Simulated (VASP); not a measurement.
# F₂: atomisation energy, by ENCUT and potentials

F₂, molecule in box, 2 atoms in the cell.

| ENCUT (eV) | Potentials | Atomisation energy (eV) | Shortest bond (Å) | Time (s) |
|---|---|---|---|---|
| 440 | F_s | 2.00 | 1.467 | 286 |
| 725 | F_GW | 2.10 | 1.439 | 265 |
| 1150 | F_h | 2.12 | 1.433 | 376 |

## Input of the first row

INCAR.step1:
```
PREC     = Accurate       # precision mode
ENCUT    = 440            # plane-wave cutoff, eV
EDIFF    = 1E-6           # SCF threshold, eV
ISMEAR   = 0              # smearing method
SIGMA    = 0.002          # smearing width, eV
LREAL    = F              # projectors in reciprocal space
LASPH    = T              # aspherical terms in the spheres
ALGO     = All            # electronic algorithm
NELM     = 300            # most SCF steps
LWAVE    = F              # write WAVECAR
LCHARG   = F              # write CHGCAR
GGA      = B5             # functional
ALDAX    = 1.0          
AGGAX    = 1.0          
AGGAC    = 1.0          
ALDAC    = 0.0          
ISYM     = 0            
ISPIN    = 2              # spin polarisation
MAGMOM   = 1              # initial moments
ISEARCH  = 1            
LMAXMIX  = 4              # l up to which the mixer works
NBANDS   = 10             # bands
```

INCAR.step2, as INCAR.step1 but for:
```
- SIGMA = 0.002
- ALGO = All
- NELM = 300
- ISPIN = 2
- MAGMOM = 1
- ISEARCH = 1
- LMAXMIX = 4
- NBANDS = 10
+ SIGMA = 0.01
+ ALGO = Normal
+ NELM = 120
+ IBRION = 2
+ NSW = 40
+ EDIFFG = -0.01
```

KPOINTS:
```
Automatic mesh
0
Gamma
  1 1 1
  0 0 0
```

POSCAR.step1:
```
F
1.0
   12.0000000000      0.0000000000      0.0000000000
    0.0000000000     12.4000000000      0.0000000000
    0.0000000000      0.0000000000     12.8000000000
F
1
Direct
    0.5000000000      0.5000000000      0.5000000000
```

POSCAR.step2:
```
F
1.0
   11.2200000000      0.0000000000      0.0000000000
    0.0000000000     11.2200000000      0.0000000000
    0.0000000000      0.0000000000     11.2200000000
F
2
Direct
    0.4454193095      0.5198624156      0.4724181352
    0.5545806905      0.4801375844      0.5275818648
```

Commands (each step's output is kept before the next begins):
```
cat potpaw_PBE.64/F_s/POTCAR > POTCAR
cp INCAR.step1 INCAR
cp POSCAR.step1 POSCAR
mpirun -np 4 vasp_gam > vasp.out
rm WAVECAR CHG
cp INCAR.step2 INCAR
cp POSCAR.step2 POSCAR
mpirun -np 4 vasp_gam > vasp.out
```

Changes of the last row against the first:
```
(all steps)
- ENCUT = 440
+ ENCUT = 1150
- cat potpaw_PBE.64/F_s/POTCAR > POTCAR
+ cat potpaw_PBE.64/F_h/POTCAR > POTCAR
```

VASP 6.6.1 took 286 s on 4 cores (Intel Xeon 6975P-C (Granite Rapids)), a shared host.
